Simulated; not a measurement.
Theory: DFT PBE, scalar-relativistic, plane waves, PAW. All cells share a 420 eV cutoff and Γ-centred k meshes spaced at most about 0.3 Å⁻¹ (about 0.25 or finer for metals, 2π included). No spin polarisation.

These are static total energies at zero pressure.

Compare these two cells of Nb2Br, each relaxed at this level.

A.

```yaml
crystal:
  lattice:
    - [1.66728, 0.96260, 6.31143]
    - [-1.66728, 0.96260, 6.31143]
    - [0.00000, -1.92520, 6.31143]
  atoms:
    - { symbol: Nb, position: [0.78420, 0.78420, 0.78420] }
    - { symbol: Nb, position: [0.54973, 0.54973, 0.54973] }
    - { symbol: Br, position: [0.99938, 0.99938, 0.99938] }
```

B.

```yaml
crystal:
  lattice:
    - [1.65324, 0.95450, 6.42389]
    - [-1.65324, 0.95450, 6.42389]
    - [0.00000, -1.90899, 6.42389]
  atoms:
    - { symbol: Nb, position: [0.78420, 0.78420, 0.78420] }
    - { symbol: Nb, position: [0.21580, 0.21580, 0.21580] }
    - { symbol: Br, position: [0.00000, 0.00000, 0.00000] }
```

Question: Which arrangement of the elements on these sites is preferred, and by what margin?

Answer: A is lower, by 17 meV/atom. The two share one framework of sites and differ in which element sits where. A has space group R3m (No. 160), 20.3 Å³/atom and no gap on its mesh; B has space group R-3m (No. 166), 20.3 Å³/atom and no gap. Counting Br atoms around Nb (those within 1.25 times the shortest such distance or 1.15 times the sum of covalent radii), A and B both have Nb 3. Even the lower one lies +0.11 eV/atom against the reference forms of the elements (uncorrected), so neither is stable at this level. In A, around Nb on its first site lie 3 Nb at 2.69 Å, 3 Br at 2.95 Å and 6 Nb at 3.33 Å; Nb on its second site has 3 Nb at 2.69 Å, 3 Br at 2.93 Å and 6 Nb at 3.33 Å; around Br lie 6 Nb at 2.93–2.95 Å and 6 Br at 3.33 Å. In B, around Nb lie 3 Nb at 2.69 Å, 3 Br at 2.96 Å and 6 Nb at 3.31 Å; Br is surrounded by 6 Nb at 2.96 Å and 6 Br at 3.31 Å. Both come from invented guesses.

The k mesh leaves some 4 meV/atom of noise in the energy of each metallic cell. In R3m, R-3m an odd number of electrons in the primitive cell allows no gap without spin; a larger cell or a magnetic state could open one. A magnetic state wasn't ruled out in cells without spin, among them R3m, R-3m. Cells relaxed within their symmetry can be saddle points.
